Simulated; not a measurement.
An input:

```yaml
crystal:
  lattice:
    - [2.485250815, 0.0, 0.0]
    - [-1.2426254075, 2.1522903405, 0.0]
    - [0.0, 0.0, 8.0892688101]
  atoms:
    - { symbol: Co, position: [1.0, 1.0, 0.0] }
    - { symbol: Co, position: [1.0, 1.0, 0.5] }
    - { symbol: Co, position: [0.3333333333, 0.6666666667, 0.25] }
    - { symbol: Co, position: [0.6666666667, 0.3333333333, 0.75] }
hamiltonian:
  xc: blyp
  pseudopotentials:
    kind: paw
    paw:
      Co: "pseudopotentials/Co.paw"
basis:
  ecutwfc: 420
  fft_grid_basis: typed
kpoints:
  mp_grid: { grid: [19, 19, 5], shift: [0, 0, 0] }
magnetization:
  spin_polarized: false
scf:
  occupations: { method: fermi_dirac, width: 0.1 }
```

Terminal output

```
Engine: dft, aarch64-unknown-linux-gnu
Pseudopotentials: kind: paw
Pseudopotential: Co, paw, valence charge 17, recommended cutoff 420 eV (normal) 
Functional definition: BLYP
  parameter beta = 0.0042
  parameter a = 0.04918
  parameter b = 0.132
  parameter c = 0.2533
  parameter d = 0.349
  exchange = b88_x(beta = beta)
  correlation = lyp_c(a = a, b = b, c = c, d = d)
Crystal: 4 atoms, lattice volume = 43.269 Å³
Basis set: ecut = 420 eV, 813 PW (Γ), exchange–correlation on 36×36×120 points (8 copies of the dense FFT grid, shifted against one another)
Bands: 41, of which v1, the nominal top of the filled ones, is band 34 counted from 1 (33 counted from 0)
Symmetry: 24 space group operations
Space group: P63/mmc (ITA 194), of the structure as read, at distance tolerance 3.5e-5 Å
k-points: 120 of 1805
Non-local potential: Co, projectors of the file, l = 0: 3, l = 1: 2, l = 2: 3, l = 3: 1
PAW form: soft (Blöchl's): semilocal exchange-correlation on the pseudo side does not see the compensation charge
PAW frozen core: Co, regenerated for the run's functional, and the local potential with it (the file was generated under x = pbe(κ = 0.804, μ = 0.2195149727645171), c = pbe(β = 0.06672455060314922))
PAW one-centre angular grid: Co, 590 points (default); XC on 64 Gauss nodes
Initial density: superposition of atomic densities (neutral atoms: chi_scale 0, normalization atom), corrected by the library's trained network
Initial wavefunctions: pseudopotential atomic-orbital guess
Functional: x = b88, c = lyp
SCF iter   1: F=—  HF=-20536.385712 eV  |F-HF|=—  |Δ(HF+E_count)|=         —  Δρ=3.65e-2  dr2=3.63e-1  ethr=1.77e-3  ⟨swp⟩=4.9  Hψ=14649  notcnv=0  defer=9
SCF iter   2: F=—  HF=-20536.337485 eV  |F-HF|=—  |Δ(HF+E_count)|=   4.82e-2  Δρ=1.09e-2  dr2=4.21e-2  ethr=5.34e-4  ⟨swp⟩=3.0  Hψ=8510  notcnv=0  defer=14
SCF iter   3: F=—  HF=-20536.330012 eV  |F-HF|=—  |Δ(HF+E_count)|=   7.47e-3  Δρ=4.31e-3  dr2=7.15e-3  ethr=6.19e-5  ⟨swp⟩=1.0  Hψ=4906  notcnv=0  defer=14
SCF iter   4: F=—  HF=-20536.329192 eV  |F-HF|=—  |Δ(HF+E_count)|=   8.19e-4  Δρ=1.25e-3  dr2=2.44e-4  ethr=1.05e-5  ⟨swp⟩=2.0  Hψ=6437  notcnv=0  defer=14
SCF iter   5: F=—  HF=-20536.329442 eV  |F-HF|=—  |Δ(HF+E_count)|=   2.49e-4  Δρ=4.04e-4  dr2=3.50e-5  ethr=3.58e-7  ⟨swp⟩=2.0  Hψ=9062  notcnv=0  defer=14
SCF iter   6: F=—  HF=-20536.329421 eV  |F-HF|=—  |Δ(HF+E_count)|=   2.10e-5  Δρ=1.93e-4  dr2=7.11e-6  ethr=5.14e-8  ⟨swp⟩=1.0  Hψ=4906  notcnv=0  defer=14
SCF iter   7: F=—  HF=-20536.329421 eV  |F-HF|=—  |Δ(HF+E_count)|=   4.93e-7  Δρ=5.11e-5  dr2=8.60e-7  ethr=1.05e-8  ⟨swp⟩=1.7  Hψ=6847  notcnv=0  defer=14
SCF iter   8: F=—  HF=-20536.329422 eV  |F-HF|=—  |Δ(HF+E_count)|=   3.25e-7  Δρ=1.91e-5  dr2=1.02e-7  ethr=1.26e-9  ⟨swp⟩=2.0  Hψ=5996  notcnv=0  defer=14
SCF iter   9: F=-20536.329422 eV  HF=-20536.329422 eV  |F-HF|=6.81e-9  |Δ(HF+E_count)|=   3.16e-8  Δρ=6.41e-6  dr2=1.26e-8  ethr=1.47e-10  ⟨swp⟩=2.0  Hψ=9510  notcnv=0
SCF 1 converged in 9 iterations: F = -20536.329422 eV  dr2 = 1.26e-8
SCF converged after 9 iterations
Free energy (F): -20536.329422 eV
Harris-Foulkes:  -20536.329422 eV  (|F-HF|=6.81e-9)
Internal energy: -20535.991083 eV  (E = F + TS)
E sigma→0 (E₀):  -20536.160253 eV
Entropy (-TS):   -0.338338 eV (-84.585 meV/atom)
Fermi energy:    19.081234 eV
--- Per-component energies (eV) ---
  E_band       = -937.488325
  E_kinetic    = 1819.645915
  E_local      = -11326.155034  (includes V_loc(G=0)·N_el)
  E_nonlocal   = 1811.443796
  E_hartree    = 4761.577788
  E_xc         = -630.306785
  E_vxc        = -810.730805  (∫ρ·V_xc dr)
  E_paw        = -6102.893370  (= ΣΔE_a)
  E_vpaw       = -1954.855573  (= ΣTr[D̂ρ^β])
  E_aug_tail   = 0.000254  (compensation charges beyond the density's cutoff)
  E_ewald      = -10869.332008
  E_core_change = 0.028361  (= ΣΔE_core)
  E_smearing   = -0.338338  (= −TS)
  E_closure    = -0.000000  (closes the sum)
  Σ components = -20536.329422   (vs F -20536.329422, Δ=0.00e0)
```

Run time: the run behind this (4 atoms in its input) took 5.1 s (wall time) on 2 threads (processor not recorded). The program was a development build.
